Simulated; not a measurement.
Method: DFT PBE, scalar-relativistic, plane waves, PAW. Cutoff 420 eV, Γ-centred meshes of about 0.25 Å⁻¹ or finer for metals and 0.3 Å⁻¹ for insulators (2π included), Gaussian smearing. No spin polarisation.

All energies are static (0 K, no zero-point motion).

Compare these two cells of WCl, each relaxed at this level.

A. Space group R-3m (No. 166), trigonal, a = 3.276 Å, c = 28.736 Å. W has 3 W at 2.53 Å, 3 Cl at 2.70 Å and 6 W at 3.28 Å; Cl is surrounded by 3 W at 2.70 Å and 6 Cl at 3.28 Å.

B. Space group R-3m (No. 166), trigonal, a = 3.276 Å, c = 28.647 Å. W is surrounded by 3 W at 2.53 Å, 3 Cl at 2.70 Å and 6 W at 3.28 Å; Cl is surrounded by 3 W at 2.70 Å and 6 Cl at 3.28 Å.

Question: Which form is favoured at zero pressure, and by what margin per atom?

Answer: They are level within the accuracy (under 1 meV/atom apart). A has space group R-3m (No. 166), 22.3 Å³/atom and no gap on its mesh; B has space group R-3m (No. 166), 22.2 Å³/atom and no gap. Both come from trial cells of a structure search, whose lowest cell (C2/m, 21.0 Å³/atom) lies 175 meV/atom below the lower of the two.

For metals, differences of a few meV/atom aren't resolved. Weakly bound directions are ill-defined at this level, which has no dispersion term (R-3m at 22.3 Å³/atom, R-3m at 22.2 Å³/atom), and this can change margins and order among such cells. Spin–orbit coupling, which can matter for W, is left out. With atoms moved at random, B (by 175 meV/atom) fell into a lower structure. A had no clear such test and can be a saddle point. Some structure types and database cells were kept out of the candidates from the start, so a known form may be missing.

Wall times, where recorded: PBE cell relaxation (3 runs, 4 atoms), 57 s to 2.6 min each on 1 to 4 threads; PBE phonon run, 12 min on 3 threads. They ran on Arm Neoverse V2. Launch command of the longest: `dft run input.yaml --threads 3 --pin off --max-ram 7680MiB --backend cpu --events-out ev --progress --plain --runs-dir out`. Each time covers all that its run computed. The hosts were shared with other jobs. The program was a development build.
